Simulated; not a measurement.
# Cr, omega (AlB2-type): geometry optimisation

All numbers below come from DFT, PBEsol, plane waves (420 eV) with PAW, scalar-relativistic. (PAW data from PBE, frozen cores regenerated.)

k-point mesh 9×9×13, Fermi-Dirac smearing 0.1 eV, no spin polarisation. Cell and atoms relax.

Starting structure:

```cif
data_structure
_symmetry_space_group_name_H-M 'P 1'
_symmetry_Int_Tables_number 1
_cell_length_a 4.0771
_cell_length_b 4.0771
_cell_length_c 2.4992
_cell_angle_alpha 90.000
_cell_angle_beta 90.000
_cell_angle_gamma 120.000
_cell_volume 35.98
loop_
_atom_site_label
_atom_site_type_symbol
_atom_site_fract_x
_atom_site_fract_y
_atom_site_fract_z
_atom_site_occupancy
Cr1 Cr 0.00000 0.00000 0.00000 1
Cr2 Cr 0.33333 0.66667 0.50000 1
Cr3 Cr 0.66667 0.33333 0.50000 1
```

**Question.** What cell does the relaxation end in?

**Answer.** P6/mmm with a = 4.185 Å, c = 2.259 Å (c/a = 0.540); 11.42 Å³ per atom against 11.99 at the start (-4.8 %).

**Question.** How much energy does the relaxation gain?

**Answer.** 132.7 meV per atom.

Spin polarisation is off here; a magnetic state may lie lower.

Timing: the PBEsol relaxation behind this (3 atoms in its input) took 12 s on 2 threads of Intel Xeon 6975P-C (Granite Rapids). The command was `dft run input.yaml --threads 2 --pin off --max-ram 5120MiB --backend cpu --events-out ev --progress --plain --runs-dir out`. The host was shared, so the time is rough. The program was a development build.
